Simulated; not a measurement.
Computed with DFT PBE, scalar-relativistic, plane waves, PAW. Settings: cutoff 420 eV, Γ-centred meshes spaced at most about 0.3 Å⁻¹, and about 0.25 Å⁻¹ or finer for metals (2π included), Gaussian smearing. No spin polarisation.

Each guess is relaxed in cell and atoms at zero pressure, on a coarse mesh first where it starts far from rest and then on a converged one. The steps can't lower the symmetry of the start, but it can rise. Energies are static (0 K, no zero-point motion).

Two unrelaxed guesses for Sc₂GaN₃:

A.

```xyz
6
Lattice="-1.7197 1.7197 7.2961 1.7197 -1.7197 7.2961 1.7197 1.7197 -7.2961" Properties=species:S:1:pos:R:3 pbc="T T T"
Sc    0.0000    0.0000   12.1601
Sc    0.0000    0.0000    2.4321
Ga    0.0000    0.0000    7.2961
N     0.0000    0.0000    9.7282
N     0.0000    0.0000    4.8640
N     0.0000    0.0000    0.0000
```

B.

```xyz
6
Lattice="5.1794 0.0000 0.0000 -2.5897 4.4855 0.0000 0.0000 0.0000 3.6402" Properties=species:S:1:pos:R:3 pbc="T T T"
Sc    0.0000    2.9904    0.6534
Sc    2.5897    1.4952    2.9868
Ga    0.0000    0.0000    1.8201
N     2.5897    0.0000    0.0000
N    -1.2949    2.2428    0.0000
N     1.2949    2.2428    0.0000
```

Task: Which guess leads to the lower structure, and by how much?

Result: A ends lower, by 0.76 eV/atom. A: I4/mmm at 14.4 Å³/atom → I4/mmm at 11.0 Å³/atom; B: P-3m1 at 14.1 Å³/atom → P6/mmm at 13.5 Å³/atom. Counting N atoms around Ga and Sc (those within 1.25 times the shortest such distance or 1.15 times the sum of covalent radii, 1.27 where that leaves under three; the shortest distance is added where it exceeds 1.18 times the sum of covalent radii), the end of A has Sc 6, Ga 6 and the end of B has Sc 6, Ga 12 from 3.2 Å. End of A. Conventional cell: a = 3.155 Å, c = 13.273 Å. Around Sc lie 6 N at 2.16–2.29 Å and 4 Ga at 3.11 Å; around Ga lie 6 N at 2.18–2.23 Å and 8 Sc at 3.11 Å; N on a site of symmetry 4mm has 1 Ga at 2.18 Å and 5 Sc at 2.23–2.29 Å; 1 more site not described. End of B. Conventional cell: a = 5.577 Å, c = 3.006 Å. Sc has 6 N at 2.20 Å, 2 Sc at 3.01 Å, 3 Ga at 3.22 Å and 3 Sc at 3.22 Å; around Ga lie 2 Ga at 3.01 Å, 12 N at 3.17 Å and 6 Sc at 3.22 Å; N has 4 Sc at 2.20 Å, 4 N at 2.79 Å, 2 N at 3.01 Å and 4 Ga at 3.17 Å.

Ends held by symmetry can be saddle points. Neither end is the lowest form computed: that has Sc and Ga ordered on rock salt sites, space group P-3m1 (No. 164) and lies 24 meV/atom below the better end. Some candidate types were left out of the draw beforehand, so a known form may be missing.
